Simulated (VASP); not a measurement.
# C: convergence, molecular dynamics at constant pressure

C, Fd-3m (no. 227), 24 atoms in the cell. PBEsol, molecular dynamics; PAW potentials C (PBE set). VASP 6.6.1.

Wanted: mean volume within 0.5 %; mean lengths of the cell vectors within 0.3 %.

Ensemble: NpT; Target temperature (K): 900; Target pressure (GPa): 5.

POSCAR:
```
C
1.0
    0.0000000000      3.5667400000      3.5667400000
    3.5667400000      0.0000000000      3.5667400000
    5.3501100000      5.3501100000      0.0000000000
C
24
Direct
    0.3750000000      0.3750000000      0.2500000000
    0.3750000000      0.3750000000      0.5833333333
    0.3750000000      0.3750000000      0.9166666667
    0.3750000000      0.8750000000      0.2500000000
    0.3750000000      0.8750000000      0.5833333333
    0.3750000000      0.8750000000      0.9166666667
    0.8750000000      0.3750000000      0.2500000000
    0.8750000000      0.3750000000      0.5833333333
    0.8750000000      0.3750000000      0.9166666667
    0.8750000000      0.8750000000      0.2500000000
    0.8750000000      0.8750000000      0.5833333333
    0.8750000000      0.8750000000      0.9166666667
    0.2500000000      0.2500000000      0.1666666667
    0.2500000000      0.2500000000      0.5000000000
    0.2500000000      0.2500000000      0.8333333333
    0.2500000000      0.7500000000      0.1666666667
    0.2500000000      0.7500000000      0.5000000000
    0.2500000000      0.7500000000      0.8333333333
    0.7500000000      0.2500000000      0.1666666667
    0.7500000000      0.2500000000      0.5000000000
    0.7500000000      0.2500000000      0.8333333333
    0.7500000000      0.7500000000      0.1666666667
    0.7500000000      0.7500000000      0.5000000000
    0.7500000000      0.7500000000      0.8333333333
```

The series start from Cutoff (eV): 520; k mesh: 2 × 2 × 2, shifted; Electronic threshold (eV): 1e-5. Each series keeps the choices made before it, and each single choice may use up half of a tolerance.

## Cutoff (eV)

| Cutoff (eV) | Mean volume (Å³/atom) | Mean lengths of the cell vectors, largest deviation against the largest value | Time (s) |
|---|---|---|---|
| 340 | 5.503 | 0.7 % | 92 |
| 400 | 5.596 | 0.19 % | 120 |
| 460 | 5.64 | 0.034 % | 116 |
| 520 | 5.644 | 0.054 % | 126 |
| 600 | 5.637 | 0.012 % | 136 |
| 680 (reference) | 5.634 | 0 % | 147 |

## k mesh

| k mesh | Mean volume (Å³/atom) | Mean lengths of the cell vectors, largest deviation against the largest value | Time (s) |
|---|---|---|---|
| 1 × 1 × 1 | 5.846 | 1.6 % | 52 |
| 2 × 2 × 2, shifted | 5.64 | 0.1 % | 116 |
| 3 × 3 × 3, Γ-centred (reference) | 5.643 | 0 % | 314 |

## Electronic threshold (eV)

| Electronic threshold (eV) | Mean volume (Å³/atom) | Mean lengths of the cell vectors, largest deviation against the largest value |
|---|---|---|
| 0.001 | 5.639 | 0.0013 % |
| 0.0001 | 5.64 | 0 % |
| 1e-5 | 5.64 | 0.0013 % |
| 1e-6 (reference) | 5.64 | 0 % |

## Question

The rows run from the loosest to the tightest. For each series: choose the loosest value from which every tighter one stays within half of the tolerance.

## Answer

- Cutoff (eV): 460
- k mesh: 2 × 2 × 2, shifted
- Electronic threshold (eV): 0.001

## All choices together

| Input | Mean volume (Å³/atom) | Mean lengths of the cell vectors, largest deviation against the largest value | Time (s) |
|---|---|---|---|
| default cutoff, precision and lattice mass (naive) | 5.512 | 0.88 % | 105 |
| chosen settings | 5.639 | 0.083 % | 92 |
| reference settings throughout | 5.637 | 0 % | 475 |

The tolerance is met.

Values of the reference run: Mean lengths of the cell vectors: 5.04, 5.037, 7.548 Å.

## The input

INCAR:
```
SYSTEM = C
GGA      = PS             ! functional
PREC     = Normal         ! precision mode
ENCUT    = 460            ! plane-wave cutoff, eV
EDIFF    = 0.001          ! SCF threshold, eV
NELMIN   = 4            
NELM     = 60             ! most SCF steps
ALGO     = Normal         ! electronic algorithm
LREAL    = Auto         
LASPH    = .True.         ! aspherical terms in the spheres
ISMEAR   = 0              ! smearing method
SIGMA    = 0.05           ! smearing width, eV
ISYM     = 0            
LWAVE    = .False.        ! write WAVECAR
LCHARG   = .False.        ! write CHGCAR
IBRION   = 0              ! ionic algorithm
NSW      = 100            ! ionic steps
POTIM    = 1.0            ! step
TEBEG    = 900          
TEEND    = 900          
ISIF     = 3              ! what is computed and relaxed
MDALGO   = 3            
LANGEVIN_GAMMA= 10           
LANGEVIN_GAMMA_L= 10           
PMASS    = 20           
PSTRESS  = 50           
RANDOM_SEED= 843856 0 0   
KPAR     = 4            
NCORE    = 2             
```

KPOINTS:
```
Automatic mesh
0
Monkhorst-Pack
  2 2 2
  0 0 0
```

Commands:
```
cat potpaw_PBE.64/C/POTCAR > POTCAR
mpirun -np 8 vasp_std > vasp.out
```

Limits: 100 fs of 24 atoms are too short for converged averages; the cell is only 4.1 Å across, so each atom moves in step with near copies of itself; the cell still swings from its start, so the mean volume isn't the equilibrium one; only differences between settings count.

The chosen input took VASP 6.6.1 92 s on 8 cores (Intel Xeon 6975P-C (Granite Rapids)), a shared host.
